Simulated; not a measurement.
H started in the widest void in zincblende BeSe, 65 atoms, charge +1

All numbers come from an electronic-structure code (PAW, plane waves, no spin–orbit coupling) at the single k point (¼, ¼, ¼) without its symmetry partners. The atoms were relaxed with PBEsol in a fixed cell; other functionals are single points on those atoms unless said otherwise. The valence top and gap of the host come from its small cell on a dense mesh, with the band extrema sought between the mesh points, lined up by the mean potential, PBEsol gap 2.47 eV, HSE06 gap 3.44 eV. The charge correction uses an assumed dielectric constant of 7.

Cell: a = 10.258 Å, b = 10.258 Å, c = 10.258 Å, α = 90.00°, β = 90.00°, γ = 90.00°.

Nearest atoms after relaxation, from the placed atom (for vacancies from the middle of the vacant sites): Se at 1.52 Å, Be at 1.77 Å, Se at 2.47 Å, Be at 2.79 Å, Be at 2.80 Å, Se at 3.06 Å, Se at 3.08 Å, Be at 3.30 Å.

Chemical potentials μ are those of reference phases of the elements at zero temperature by the same functional (the usual solids, diamond for C, grey Sn, and the molecules H2, N2, O2, F2, Cl2, Br2 and S8).

```csv
functional,E(defect) − E(host) − Σ nμ + q·E_VBM (eV),monopole (eV),alignment (eV),formation energy at E_F = VBM (eV),moment (μB),"wall time, shared host"
PBEsol,0.55,0.28,-0.05,0.78,0 (no spin),9.9 s on NVIDIA GB200 (relaxation)
HSE06,0.27,0.28,-0.05,0.50,0 (no spin),18 s on NVIDIA GB200
```

**Question.** How does the monopole term follow by hand for this cubic cell?

**Answer.** q²·α·e²/(4πε₀)/(2εL) with the Madelung constant α = 2.837 and e²/4πε₀ = 14.40 eV·Å: 1 × 2.837 × 14.40 / (2 × 7 × 10.258) = 0.28 eV.

HSE06 one-electron levels near the gap (the ten most localised at most), from the host's valence top, not corrected for the charge's images:

| level (eV) | spin | filling | atoms sharing it | element of the atom with most weight |
| --- | --- | --- | --- | --- |
| -0.21 | both | 2.00 | 50.2 | spread |
| -0.20 | both | 2.00 | 50.3 | spread |
| 3.35 | both | 0.00 | 9.4 | Be |

All elements are taken at their own reference at once; growth conditions shift these energies, within the limits that competing phases set.

One k point and a cell of this size can leave errors of several tenths of an eV in such numbers.
